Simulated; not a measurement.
All numbers below come from DFT PBE, scalar-relativistic, plane waves, PAW. All cells share a 420 eV cutoff and Γ-centred k meshes spaced about 0.3 Å⁻¹ or finer (0.25 for metals, 2π included). Collinear spin in cells that started with moments and kept them past the coarse steps, no spin elsewhere.

Temperature and zero-point effects are left out. All come from trial cells, and lower structures may exist.

Question: Order these relaxed structures of Hg₃PdBr₃Cl₂ by energy, lowest first, with the energy over the lowest of them.
A.

```
CELL_PARAMETERS angstrom
5.41557 0.00000 0.00000
0.00000 5.41557 0.00000
0.00000 0.00000 10.42216
ATOMIC_POSITIONS crystal
Hg 0.00000 0.50000 0.00000
Hg 0.50000 0.00000 0.00000
Hg 0.50000 0.50000 0.50000
Pd 0.00000 0.00000 0.00000
Br 0.00000 0.00000 0.23783
Br 0.00000 0.00000 0.76217
Br 0.00000 0.00000 0.50000
Cl 0.50000 0.50000 0.71987
Cl 0.50000 0.50000 0.28013
```

B.

```
CELL_PARAMETERS angstrom
5.16649 0.00000 0.00000
0.00000 5.38792 0.00000
0.00000 0.00000 10.95827
ATOMIC_POSITIONS crystal
Hg 0.00000 0.00000 0.23833
Hg 0.00000 0.00000 0.76167
Hg 0.00000 0.00000 0.50000
Pd 0.50000 0.50000 0.00000
Br 0.50000 0.50000 0.21810
Br 0.50000 0.50000 0.78190
Br 0.00000 0.50000 0.50000
Cl 0.50000 0.00000 0.50000
Cl 0.00000 0.00000 0.00000
```

C.

```
CELL_PARAMETERS angstrom
6.94937 0.00000 0.00000
-3.47469 6.01833 0.00000
0.00000 0.00000 6.32235
ATOMIC_POSITIONS crystal
Hg 0.23979 0.00000 0.50000
Hg 0.76021 0.76021 0.50000
Hg 0.00000 0.23979 0.50000
Pd 0.00000 0.00000 0.00000
Br 0.00000 0.65129 0.00000
Br 0.34871 0.34871 0.00000
Br 0.65129 0.00000 0.00000
Cl 0.66667 0.33333 0.50000
Cl 0.33333 0.66667 0.50000
```

Answer: A (0 meV/atom), C (127 meV/atom), B (175 meV/atom). Forms: A P4/mmm, no spin; C P-62m, moments up to 0.8 μB; B Pmmm, moments up to 0.7 μB. Counting Br or Cl atoms around Hg and Pd (for each partner element, those within 1.25 times its shortest distance or 1.15 times the sum of covalent radii, where it is the nearest in units of that sum or under 1.3; the shortest distance is added where it is long for a bond; a slash parts the counts of unlike sites): A has Hg 2/4 from 3.7 Å, Pd 2; C has Hg 2, Pd 3; B has Hg 1/4, Pd 2.

Weakly bound directions are ill-defined at this level, which has no dispersion term (P-62m), and this can change margins and order among such cells. These runs have no spin–orbit coupling, which can matter for Hg. In P4/mmm an odd number of electrons in the primitive cell allows no gap without spin; a larger cell or a magnetic state could open one. Another magnetic order may lie lower. The P4/mmm cell has imaginary phonons, to 73i cm⁻¹ on its k mesh, which in a cell without a gap can be an artefact. Without a clear test, and held by symmetry: P-62m and Pmmm. Some types were kept out of the candidates beforehand, so the set may lack a known form.

Run times: 6 of the runs behind this (PBE cell relaxation; inputs of 9 atoms) needed 51 s to 5.1 min of wall time each (median 2.7 min), on one thread of Arm Neoverse V2. Launch command: `dft run input.yaml --threads 1 --pin off --max-ram 2560MiB --backend cpu --events-out ev --progress --plain --runs-dir out`. The hosts were shared, and the program was a development build.
